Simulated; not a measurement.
Runs of the program on TiP. Symmetry: F-43m, No. 216, cubic system. The conventional cell has a = 5.551 Å, b = 5.551 Å, c = 5.551 Å, α = 90.00°, β = 90.00°, γ = 90.00°. Ti (site symmetry -43m) is surrounded by 4 P at 2.40 Å. Around P (site symmetry -43m) lie 4 Ti at 2.40 Å. The cell was built by a generator and needn't be a form met in nature.

```csv
task,level,cell,points for each segment of the path,gap on the mesh (eV),pressure (GPa),relaxed volume (Å³/atom)
relaxation of cell and atoms,PBE0,relaxed,-,none,0.0,(a)
single point,PBE0,as given,-,none,-1.8,-
relaxation of cell and atoms,HSE03,relaxed,-,none,0.0,21.06
band structure,HSE06,as given,4,none,(b),-
single point,PBEsol0,as given,-,none,-3.8,-
```

Alike in all rows: potentials or basis built-in PAW; no spin polarisation; k mesh 4 × 4 × 4; cutoff (eV) 420; smearing fermi-dirac 0.05 eV; the mesh is coarse, so values aren't converged.

Task: Estimate the missing entries.

Result: (a) 20.97; (b) -1.6.

Caveats: all runs use coarse meshes; the PAW data sets come from PBE, with cores solved anew for the run's functional, which leaves a small shift of forces and pressure; the thresholds are loose for stress (some runs); the plane-wave basis is chosen anew once the cell has moved, so the energies of steps on either side of that aren't comparable (some runs).

A gap of «none» marks a metal or a gap under the smearing width.

Wall-clock times with 2 atoms in the input: PBE0 single point, 14 s; PBEsol0 single point, 14 s; HSE06 band structure, 18 s; HSE03 cell relaxation, 22 s; PBE0 cell relaxation, 30 s. They ran on one NVIDIA H100 GPU, with 2 threads of AMD EPYC 7R13 (Zen 3). The times give a sense of scale, and aren't a controlled comparison. The hosts were shared, so the times are rough. The program was a development build.
